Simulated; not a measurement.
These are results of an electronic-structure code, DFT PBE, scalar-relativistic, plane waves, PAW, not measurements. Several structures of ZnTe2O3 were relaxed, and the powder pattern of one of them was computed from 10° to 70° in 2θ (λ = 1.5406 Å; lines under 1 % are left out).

Cu Kα1 powder pattern (kinematic, no thermal factors).
2θ (°) (relative intensity): 18.42 (51), 18.74 (7), 26.40 (7), 26.62 (100), 32.57 (20), 37.34 (30), 38.01 (58), 42.09 (2), 42.55 (22), 42.70 (2), 46.45 (44), 46.87 (3), 54.34 (39), 54.84 (19), 57.39 (2), 58.00 (2), 58.36 (9), 61.98 (18), 64.35 (3), 65.26 (7), 68.23 (19)

Problem. Which structure gives it?
A. Space group P4/mmm (No. 123), tetragonal, a = 4.731 Å, c = 4.813 Å. Zn has 2 Te at 2.41 Å; around Te on its first site lie 6 O at 2.37–2.41 Å; O on a site of symmetry mmm has 4 Te at 2.37 Å; 2 more sites not described.
B. Space group P6/mmm (No. 191), hexagonal, a = 6.193 Å, c = 3.136 Å. Zn is surrounded by 6 O at 3.10 Å and 2 Zn at 3.14 Å; Te is surrounded by 6 O at 2.38 Å; around O lie 4 Te at 2.38 Å, 6 O at 3.10–3.14 Å and 2 Zn at 3.10 Å.
C. Space group P-3m1 (No. 164), trigonal, a = 5.461 Å, c = 4.340 Å. Around Zn lie 6 Te at 3.30 Å and 12 O at 3.49 Å; around Te lie 3 O at 1.98 Å and 3 Zn at 3.30 Å; O has 2 Te at 1.98 Å, 4 O at 2.73 Å and 4 Zn at 3.49 Å.

Solution. A. Its strongest line, at 2θ = 26.62°, has d = λ/(2 sin θ) = 3.345 Å and is the (1 1 0) reflection of the conventional P4/mmm cell with a = 4.731 Å, c = 4.813 Å. The others have their strongest lines at 28.8° (B); 27.9° (C).

The cells needn't be stable.
